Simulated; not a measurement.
# armchair BAs nanoribbon (N = 5, H edges): bands under strain, part 2 of 3

Wanted: the relaxed geometry and the bands of the armchair BAs nanoribbon (N = 5, H edges).

DFT PBE, plane waves, PAW; relaxation of a wire's period (the session's first sound run).

So far. Step 2 (Relaxing the period): The cell's length comes to 5.887 Å with spin left out.

## 3. The wire at its relaxed period

This step: DFT PBE, plane waves, PAW; bands of a perfect wire.

At the relaxed period the bands are computed along the axis; those that cross an energy going forward count the channels that a perfect wire would open there.

Input file input.yaml:

```yaml
crystal:
  lattice:
    - [16.388, 0.0, 0.0]
    - [0.0, 7.0, 0.0]
    - [0.0, 0.0, 5.8868248686]
  atoms:
    - { symbol: B, position: [0.293138688, 0.5, 0.000828354] }
    - { symbol: B, position: [0.5, 0.5, 0.002478442] }
    - { symbol: B, position: [0.706861312, 0.5, 0.000828354] }
    - { symbol: As, position: [0.298120374, 0.5, 0.32521477] }
    - { symbol: As, position: [0.5, 0.5, 0.335672101] }
    - { symbol: As, position: [0.701879626, 0.5, 0.32521477] }
    - { symbol: H, position: [0.219075308, 0.5, 0.454457449] }
    - { symbol: H, position: [0.780924692, 0.5, 0.454457449] }
    - { symbol: B, position: [0.39718142, 0.5, 0.504943714] }
    - { symbol: B, position: [0.60281858, 0.5, 0.504943714] }
    - { symbol: As, position: [0.396445282, 0.5, 0.837961103] }
    - { symbol: As, position: [0.603554718, 0.5, 0.837961103] }
    - { symbol: H, position: [0.229170689, 0.5, 0.903947909] }
    - { symbol: H, position: [0.770829311, 0.5, 0.903947909] }
kpoints:
  mp_grid: { grid: [1, 1, 14] }
  band_path: { path: ["Γ", Z], npoints: 90 }
scf:
  occupations: { method: fermi_dirac, width: 0.05 }
hamiltonian:
  xc: pbe
output:
  dos: { e_range: [-5, 4] }
  write_potential: true
  write_density: true
  volumetric_format: npy
```

Started as:

```console
> dft run input.yaml --threads 4 --pin off --max-ram 16384MiB --backend cpu --events-out ev --progress --plain --runs-dir out
```

Numbers of over 12 decimals in the logs are rounded to 6 here.

Log:

```text
[...]
Crystal: 14 atoms, lattice volume = 675.313 Å³
Basis set: ecut = 420 eV, 13207 PW (Γ)
Bands: 61, of which v1, the nominal top of the filled ones, is band 47 counted from 1 (46 counted from 0)
Symmetry: 4 space group operations
[...]
k-points: 8 of 14 (time reversal used)
[...]
SCF iter   1: F=—  HF=-25119.277728 eV  |F-HF|=—  |Δ(HF+E_count)|=         —  Δρ=1.51e-3  dr2=4.41e-2  ethr=1.77e-3  ⟨swp⟩=6.6  Hψ=2030  notcnv=0  defer=13
[...]
SCF iter   8: F=-25119.297666 eV  HF=-25119.297666 eV  |F-HF|=4.92e-8  |Δ(HF+E_count)|=   1.66e-6  Δρ=1.85e-6  dr2=2.13e-8  ethr=1.06e-10  ⟨swp⟩=12.6  Hψ=1842  notcnv=0
SCF 1 converged in 8 iterations: F = -25119.297666 eV  dr2 = 2.13e-8
[...]
NSCF: frozen V_eff on 91 k-points
WARN: The output density's exchange-correlation potential varies sharply where the density is thin. Do not read a vacuum level from v_tot or v_xc, or from such a field of the output density. On a cell that repeats whose density bears no net charge and no dipole along the vacuum's axis use v_es (v_loc + v_h of the components); under efield.dipole_correction with no amplitude use v_es + v_field, which holds any externa [...]
SCF converged after 8 iterations
Free energy (F): -25119.297666 eV
[...]
Internal energy: -25119.297647 eV  (E = F + TS)
E sigma→0 (E₀):  -25119.297657 eV
Entropy (-TS):   -0.000019 eV (-0.001 meV/atom)
Fermi energy:    -0.945518 eV
[...]
--- Band table (eV; the first three rows and the last of 8) ---
  k-point 0: bands = [... 43 lower, -3.4727, -2.6036, -2.0365, -1.4044, -0.4860, -0.0507, 0.9464, 1.5407, ... 10 higher]
  k-point 1: bands = [... 43 lower, -3.5262, -2.5984, -2.1410, -1.5147, -0.3789, 0.0755, 0.9167, 1.5423, ... 10 higher]
  k-point 2: bands = [... 43 lower, -3.6883, -2.5899, -2.3887, -1.7582, -0.1436, 0.3905, 0.8393, 1.5495, ... 10 higher]
  k-point 7: bands = [... 43 lower, -3.8985, -3.2639, -3.0154, -2.4480, 0.3724, 1.1338, 1.4157, 1.5714, ... 10 higher]
```

The job ended after 68 s (4 threads of Arm Neoverse V1, shared host; peak memory 2.3 GiB; 4.4 min of CPU time).

This step gave:

* band gap: 0.9185 eV

The electronic bands at the labelled points (eV, zero at the Fermi level):

```tsv
point	band 44	band 45	band 46	band 47	band 48	band 49	band 50	band 51
Γ	-2.53	-1.66	-1.09	-0.46	0.46	0.89	1.89	2.49
halfway	-2.83	-1.96	-1.57	-1.24	1.22	1.58	2.02	2.53
Z	-2.95	-2.32	-2.07	-1.50	1.32	2.08	2.36	2.52
```

The gap is 0.918 eV, with spin left out.

On this path the gap is direct, 0.92 eV, with the valence top at Γ and the conduction bottom at Γ.

## 4. At a strained period, period over the relaxed period 0.96, k-mesh 1×1×11

This step: DFT PBE, plane waves, PAW; relaxation at a fixed period.

The period is set to 0.96 times the relaxed one and the atoms relax within it: strain changes bond lengths and angles, which shifts the bands against each other. Against the first PBE run of this kind, the mesh along the wire has 11 points against 14.

The cell differs from the one that the last finished run ended in (c 5.887 → 5.651 Å).

Changes to input.yaml since step 3:

```diff
@@ -4,3 +4,3 @@
     - [0.0, 7.0, 0.0]
-    - [0.0, 0.0, 5.8868248686]
+    - [0.0, 0.0, 5.6513518739]
   atoms:
@@ -21,3 +21,3 @@
 kpoints:
-  mp_grid: { grid: [1, 1, 14] }
+  mp_grid: { grid: [1, 1, 11] }
   band_path: { path: ["Γ", Z], npoints: 90 }
@@ -27,6 +27,6 @@
   xc: pbe
+relax:
+  max_steps: 40
+  f_tol: 0.02
 output:
-  dos: { e_range: [-5, 4] }
-  write_potential: true
-  write_density: true
-  volumetric_format: npy
+  stress: true
```

Log:

```text
Warning: output.stress: scf.convergence.dr2_threshold = 1e-7 eV (the SCF's general default) is looser than the 1.4e-9 eV advised for a printed stress (1e-10 eV for each atom of the cell: 14). What an SCF threshold leaves in a stress goes as its square root, and in the free energy as the threshold itself, and one threshold admits the most on a small cell: [figures from the program's tests cut] Every solve of this run  [...]
[...]
Crystal: 14 atoms, lattice volume = 648.300 Å³
Basis set: ecut = 420 eV, 12655 PW (Γ), exchange–correlation on 240×96×80 points (8 copies of the dense FFT grid, shifted against one another)
Bands: 61, of which v1, the nominal top of the filled ones, is band 47 counted from 1 (46 counted from 0)
Symmetry: 4 space group operations
[...]
k-points: 6 of 11 (time reversal used)
[...]
SCF iter   1: F=—  HF=-25118.908144 eV  |F-HF|=—  |Δ(HF+E_count)|=         —  Δρ=1.63e-3  dr2=6.97e-2  ethr=1.77e-3  ⟨swp⟩=6.2  Hψ=1509  notcnv=0  defer=14
[...]
SCF iter   6: F=-25118.922929 eV  HF=-25118.922930 eV  |F-HF|=1.01e-6  |Δ(HF+E_count)|=   8.13e-5  Δρ=2.04e-5  dr2=4.81e-6  ethr=1.06e-8  ⟨swp⟩=5.0  Hψ=1278  notcnv=0
SCF 1 converged in 6 iterations: F = -25118.922929 eV  dr2 = 4.81e-6
[...]
relax step   1: F+E_penalty+E_count = -25118.92292920 eV  Δ(F+E_penalty+E_count) = +0.000e0 eV  max|allowed force component| = 9.228e-1 eV/Å  Δτ_max = 0.0000 Å  (6 SCF iters, dr2 threshold 1.00e-5 eV, accepted)
[...]
SCF iter   5: F=-25119.053920 eV  HF=-25119.053928 eV  |F-HF|=7.22e-6  |Δ(HF+E_count)|=   9.99e-5  Δρ=5.45e-5  dr2=2.62e-5  ethr=5.66e-8  ⟨swp⟩=4.0  Hψ=1259  notcnv=0
SCF 2 converged in 5 iterations: F = -25119.053920 eV  dr2 = 2.62e-5
[...]
relax step   2: F+E_penalty+E_count = -25119.05392029 eV  Δ(F+E_penalty+E_count) = -1.310e-1 eV  max|allowed force component| = 3.704e-1 eV/Å  Δτ_max = 0.0734 Å  (5 SCF iters, dr2 threshold 5.32e-5 eV, accepted)
SCF iter   1: F=—  HF=-25119.085488 eV  |F-HF|=—  |Δ(HF+E_count)|=         —  Δρ=2.48e-3  dr2=3.46e-2  ethr=4.06e-4  ⟨swp⟩=4.0  Hψ=745  notcnv=0  defer=33
[...]
SCF iter   5: F=-25119.077964 eV  HF=-25119.077964 eV  |F-HF|=3.88e-7  |Δ(HF+E_count)|=   3.16e-5  Δρ=3.45e-5  dr2=7.79e-6  ethr=9.12e-9  ⟨swp⟩=4.2  Hψ=1470  notcnv=0
SCF 3 converged in 5 iterations: F = -25119.077964 eV  dr2 = 7.79e-6
relax step   3: F+E_penalty+E_count = -25119.07796428 eV  Δ(F+E_penalty+E_count) = -2.404e-2 eV  max|allowed force component| = 3.486e-2 eV/Å  Δτ_max = 0.0487 Å  (5 SCF iters, dr2 threshold 8.58e-6 eV, accepted)
SCF iter   1: F=—  HF=-25119.078235 eV  |F-HF|=—  |Δ(HF+E_count)|=         —  Δρ=1.72e-4  dr2=1.48e-4  ethr=1.94e-6  ⟨swp⟩=2.0  Hψ=656  notcnv=0  defer=33
[...]
SCF iter   5: F=-25119.078166 eV  HF=-25119.078166 eV  |F-HF|=1.65e-8  |Δ(HF+E_count)|=   5.88e-8  Δρ=2.55e-6  dr2=5.69e-8  ethr=1.06e-10  ⟨swp⟩=5.0  Hψ=1143  notcnv=0
SCF 4 converged in 5 iterations: F = -25119.078166 eV  dr2 = 5.69e-8
relax step   4: F+E_penalty+E_count = -25119.07816646 eV  Δ(F+E_penalty+E_count) = -2.022e-4 eV  max|allowed force component| = 9.450e-3 eV/Å  Δτ_max = 0.0026 Å  (5 SCF iters, accepted)
[...]
the band table was solved once a step of the walk had ended and its energy, with any forces and stress, was formed, with the checks that follow a solve (2041 applications of the Hamiltonian). They found nothing against the state; the energy, forces and stress were not computed again (output.eigenvalues in the input reference)
[...]
SCF converged after 5 iterations
Free energy (F): -25119.078166 eV
[...]
Internal energy: -25119.078152 eV  (E = F + TS)
E sigma→0 (E₀):  -25119.078159 eV
Entropy (-TS):   -0.000014 eV (-0.001 meV/atom)
Fermi energy:    -0.752927 eV
[...]
--- Forces (eV/Å), atoms counted from 1 ---
  atom   1  B     -0.00573137     0.00000000    -0.00945199
  atom   2  B      0.00000000     0.00000000    -0.00041382
  atom   3  B      0.00573137     0.00000000    -0.00945199
  atom   4  As     0.00039678     0.00000000     0.00042760
  atom   5  As     0.00000000     0.00000000     0.00013187
  atom   6  As    -0.00039678     0.00000000     0.00042760
  atom   7  H      0.00427280     0.00000000    -0.00068164
  atom   8  H     -0.00427280     0.00000000    -0.00068164
  atom   9  B     -0.00097539     0.00000000     0.00348021
  atom  10  B      0.00097539     0.00000000     0.00348021
  atom  11  As     0.00056575     0.00000000     0.00383959
  atom  12  As    -0.00056575     0.00000000     0.00383959
  atom  13  H      0.00602921     0.00000000     0.00251602
  atom  14  H     -0.00602921     0.00000000     0.00251602
  max |Σ_I F_I| component: 2.24e-5 eV/Å
--- Stress (GPa, compression-positive) ---
       -0.012564       0.000000       0.000000
        0.000000       0.337040       0.000000
        0.000000       0.000000       2.670415
  P = ⅓ Tr σ = 0.9983 GPa (9.983 kbar)
--- Band table (eV; the first three rows and the last of 6) ---
  k-point 0: bands = [... 43 lower, -3.1202, -2.5766, -1.7094, -1.2326, -0.2718, 0.1917, 1.1897, 1.4686, ... 10 higher]
  k-point 1: bands = [... 43 lower, -3.1781, -2.5638, -1.9011, -1.3971, -0.1243, 0.4117, 1.1280, 1.4850, ... 10 higher]
  k-point 2: bands = [... 43 lower, -3.3815, -2.5339, -2.3106, -1.7398, 0.1756, 0.8605, 1.0193, 1.5342, ... 10 higher]
  k-point 5: bands = [... 43 lower, -3.6554, -3.2251, -2.8395, -2.3805, 0.4704, 1.1940, 1.7004, 1.7427, ... 10 higher]
--- Relaxed structure (4 steps of the walk, 4 accepted, 0 SCFs on fresh bases) ---
  F+E_penalty+E_count = -25119.07816646 eV   max|allowed force component| = 9.450e-3 eV/Å
  atoms:
    - { symbol: B, position: [0.289333, 0.5, -0.00464082] }
    - { symbol: B, position: [0.5, 0.5, -0.000178316] }
    - { symbol: B, position: [0.710667, 0.5, -0.00464082] }
    - { symbol: As, position: [0.294166, 0.5, 0.329227] }
    - { symbol: As, position: [0.5, 0.5, 0.338733] }
    - { symbol: As, position: [0.705834, 0.5, 0.329227] }
    - { symbol: H, position: [0.217594, 0.5, 0.474636] }
    - { symbol: H, position: [0.782406, 0.5, 0.474636] }
    - { symbol: B, position: [0.395778, 0.5, 0.501602] }
    - { symbol: B, position: [0.604222, 0.5, 0.501602] }
    - { symbol: As, position: [0.395178, 0.5, 0.841051] }
    - { symbol: As, position: [0.604822, 0.5, 0.841051] }
    - { symbol: H, position: [0.227291, 0.5, 0.885276] }
    - { symbol: H, position: [0.772709, 0.5, 0.885276] }
```

Run time: 74 s. Hardware: 4 threads; peak memory 2.3 GiB.

Step by step:

```tsv
step	energy less that of the first step (eV)	largest force component (eV/Å)
1	0.0000	0.9228
2	-0.1310	0.3704
3	-0.1550	0.0349
4	-0.1552	0.0095
```

Forces are held to the 4 operations that the run works with; a distortion that breaks them can't arise in this run.

The atoms that moved most (Å):

```tsv
atom	dx	dy	dz	length
H8	0.024	0.000	0.114	0.117
H7	-0.024	0.000	0.114	0.117
H14	0.031	0.000	-0.106	0.110
H13	-0.031	0.000	-0.106	0.110
B3	0.062	0.000	-0.031	0.070
B1	-0.062	0.000	-0.031	0.070
As4	-0.065	0.000	0.023	0.069
As6	0.065	0.000	0.023	0.069
```

The relaxed structure:

```xyz
14
Lattice="16.3880 0.0000 0.0000 0.0000 7.0000 0.0000 0.0000 0.0000 5.6514" Properties=species:S:1:pos:R:3
B     4.7416    3.5000   -0.0262
B     8.1940    3.5000   -0.0010
B    11.6464    3.5000   -0.0262
As    4.8208    3.5000    1.8606
As    8.1940    3.5000    1.9143
As   11.5672    3.5000    1.8606
H     3.5659    3.5000    2.6823
H    12.8221    3.5000    2.6823
B     6.4860    3.5000    2.8347
B     9.9020    3.5000    2.8347
As    6.4762    3.5000    4.7531
As    9.9118    3.5000    4.7531
H     3.7248    3.5000    5.0030
H    12.6632    3.5000    5.0030
```

This step gave:

| Property | Result |
| --- | --- |
| band gap | 0.9608 eV |

The electronic bands at the labelled points (eV, zero at the Fermi level):

```tsv
point	band 44	band 45	band 46	band 47	band 48	band 49	band 50	band 51
Γ	-2.37	-1.82	-0.96	-0.48	0.48	0.94	1.94	2.22
halfway	-2.90	-1.94	-1.72	-1.28	1.18	1.55	2.14	2.35
Z	-3.04	-2.39	-2.18	-1.62	1.21	2.03	2.41	2.45
```

The gap is 0.961 eV, against 0.918 eV under PBE at the relaxed period.

## 5. Strain along the wire, period over the relaxed period 0.98, k-mesh 1×1×11

The period is set to 0.98 times the relaxed one and the atoms relax within it: strain changes bond lengths and angles, which shifts the bands against each other. Against the first PBE run of this kind, the mesh along the wire has 11 points against 14.

The cell differs from the one that the last finished run ended in (c 5.651 → 5.769 Å).

Changes to input.yaml since step 4:

```diff
@@ -4,3 +4,3 @@
     - [0.0, 7.0, 0.0]
-    - [0.0, 0.0, 5.6513518739]
+    - [0.0, 0.0, 5.7690883712]
   atoms:
```

Log:

```text
[...]
Crystal: 14 atoms, lattice volume = 661.807 Å³
Basis set: ecut = 420 eV, 12951 PW (Γ), exchange–correlation on 240×96×80 points (8 copies of the dense FFT grid, shifted against one another)
Bands: 61, of which v1, the nominal top of the filled ones, is band 47 counted from 1 (46 counted from 0)
Symmetry: 4 space group operations
[...]
- { symbol: H, position: [0.218461, 0.500000, 0.464508] }
    - { symbol: H, position: [0.781539, 0.500000, 0.464508] }
    - { symbol: B, position: [0.396552, 0.500000, 0.503577] }
    - { symbol: B, position: [0.603448, 0.500000, 0.503577] }
    - { symbol: As, position: [0.395902, 0.500000, 0.839467] }
    - { symbol: As, position: [0.604098, 0.500000, 0.839467] }
    - { symbol: H, position: [0.228265, 0.500000, 0.894509] }
    - { symbol: H, position: [0.771735, 0.500000, 0.894509] }
[key lines of the parts left out:]
SCF converged after 2 iterations
Free energy (F): -25119.244066 eV
Fermi energy:    -0.852146 eV
P = ⅓ Tr σ = 0.5421 GPa (5.421 kbar)
```

The job ended after 74 s (4 threads; peak memory 2.4 GiB; 4.8 min of CPU time).

The steps of the relaxation:

```tsv
step	energy less that of the first step (eV)	largest force component (eV/Å)
1	0.0000	0.3973
2	-0.0300	0.1572
3	-0.0350	0.0171
4	-0.0350	0.0172
```

Forces are held to the 4 operations that the run works with; a distortion that breaks them can't arise in this run.

The atoms that moved most (Å):

```tsv
atom	dx	dy	dz	length
H7	-0.010	0.000	0.058	0.059
H8	0.010	0.000	0.058	0.059
H14	0.015	0.000	-0.054	0.056
H13	-0.015	0.000	-0.054	0.056
B1	-0.030	0.000	-0.016	0.034
B3	0.030	0.000	-0.016	0.034
As6	0.030	0.000	0.011	0.032
As4	-0.030	0.000	0.011	0.032
```

Final coordinates:

```xyz
14
Lattice="16.3880 0.0000 0.0000 0.0000 7.0000 0.0000 0.0000 0.0000 5.7691" Properties=species:S:1:pos:R:3
B     4.7739    3.5000   -0.0114
B     8.1940    3.5000    0.0082
B    11.6141    3.5000   -0.0114
As    4.8552    3.5000    1.8869
As    8.1940    3.5000    1.9449
As   11.5328    3.5000    1.8869
H     3.5801    3.5000    2.6798
H    12.8079    3.5000    2.6798
B     6.4987    3.5000    2.9052
B     9.8893    3.5000    2.9052
As    6.4880    3.5000    4.8430
As    9.9000    3.5000    4.8430
H     3.7408    3.5000    5.1605
H    12.6472    3.5000    5.1605
```

The gap is 0.933 eV, against 0.918 eV under PBE at the relaxed period.

## 6. At a strained period, period over the relaxed period 1.02, k-mesh 1×1×10

The period is set to 1.02 times the relaxed one and the atoms relax within it: strain changes bond lengths and angles, which shifts the bands against each other. Against the first PBE run of this kind, the mesh along the wire has 10 points against 14.

The cell differs from the one that the last finished run ended in (c 5.769 → 6.005 Å).

Changes to input.yaml since step 5:

```diff
@@ -4,3 +4,3 @@
     - [0.0, 7.0, 0.0]
-    - [0.0, 0.0, 5.7690883712]
+    - [0.0, 0.0, 6.004561366]
   atoms:
@@ -21,3 +21,3 @@
 kpoints:
-  mp_grid: { grid: [1, 1, 11] }
+  mp_grid: { grid: [1, 1, 10] }
   band_path: { path: ["Γ", Z], npoints: 90 }
```

Log:

```text
[...]
Crystal: 14 atoms, lattice volume = 688.819 Å³
Basis set: ecut = 420 eV, 13457 PW (Γ), exchange–correlation on 240×96×90 points (8 copies of the dense FFT grid, shifted against one another)
Bands: 61, of which v1, the nominal top of the filled ones, is band 47 counted from 1 (46 counted from 0)
Symmetry: 4 space group operations
[...]
- { symbol: As, position: [0.700012, 0.5, 0.323280] }
    - { symbol: H, position: [0.219706, 0.5, 0.444274] }
    - { symbol: H, position: [0.780294, 0.5, 0.444274] }
    - { symbol: B, position: [0.397729, 0.5, 0.506216] }
    - { symbol: B, position: [0.602271, 0.5, 0.506216] }
    - { symbol: As, position: [0.396969, 0.5, 0.836761] }
    - { symbol: As, position: [0.603031, 0.5, 0.836761] }
    - { symbol: H, position: [0.229960, 0.5, 0.913515] }
    - { symbol: H, position: [0.770040, 0.5, 0.913515] }
[key lines of the parts left out:]
SCF converged after 5 iterations
Free energy (F): -25119.246040 eV
Fermi energy:    -1.034830 eV
P = ⅓ Tr σ = -0.2896 GPa (-2.896 kbar)
```

Wall time 81 s (4 threads); peak memory 2.5 GiB.

Relaxation path:

```tsv
step	energy less that of the first step (eV)	largest force component (eV/Å)
1	0.0000	0.2804
2	-0.0266	0.1026
3	-0.0300	0.0200
4	-0.0300	0.0201
5	-0.0300	0.0035
```

Forces are held to the 4 operations that the run works with; a distortion that breaks them can't arise in this run.

The atoms that moved most (Å):

```tsv
atom	dx	dy	dz	length
H7	0.010	0.000	-0.061	0.062
H8	-0.010	0.000	-0.061	0.062
H14	-0.013	0.000	0.057	0.059
H13	0.013	0.000	0.057	0.059
B1	0.030	0.000	0.015	0.033
B3	-0.030	0.000	0.015	0.033
As4	0.031	0.000	-0.012	0.033
As6	-0.031	0.000	-0.012	0.033
```

Final coordinates:

```xyz
14
Lattice="16.3880 0.0000 0.0000 0.0000 7.0000 0.0000 0.0000 0.0000 6.0046" Properties=species:S:1:pos:R:3
B     4.8335    3.5000    0.0204
B     8.1940    3.5000    0.0201
B    11.5545    3.5000    0.0204
As    4.9162    3.5000    1.9412
As    8.1940    3.5000    2.0092
As   11.4718    3.5000    1.9412
H     3.6005    3.5000    2.6677
H    12.7875    3.5000    2.6677
B     6.5180    3.5000    3.0396
B     9.8700    3.5000    3.0396
As    6.5055    3.5000    5.0244
As    9.8825    3.5000    5.0244
H     3.7686    3.5000    5.4853
H    12.6194    3.5000    5.4853
```

The electronic bands at the labelled points (eV, zero at the Fermi level):

```tsv
point	band 44	band 45	band 46	band 47	band 48	band 49	band 50	band 51
Γ	-2.60	-1.58	-1.15	-0.46	0.46	0.88	1.87	2.57
halfway	-2.77	-1.97	-1.50	-1.23	1.23	1.59	1.96	2.57
Z	-2.91	-2.28	-2.02	-1.44	1.36	2.09	2.24	2.41
```

The gap is 0.915 eV, against 0.918 eV under PBE at the relaxed period.

(Continued in part 3 of 3.)

[Logs are printed without paths, hosts, clocks, repeated set-up lines and the standing remarks that a program may print on its own settings, such as how far it seeks lower states.]

[Hosts, paths, dates, database ids (printed as entryN), source tags and the programs' standing remarks are cut or masked in the printed files.]
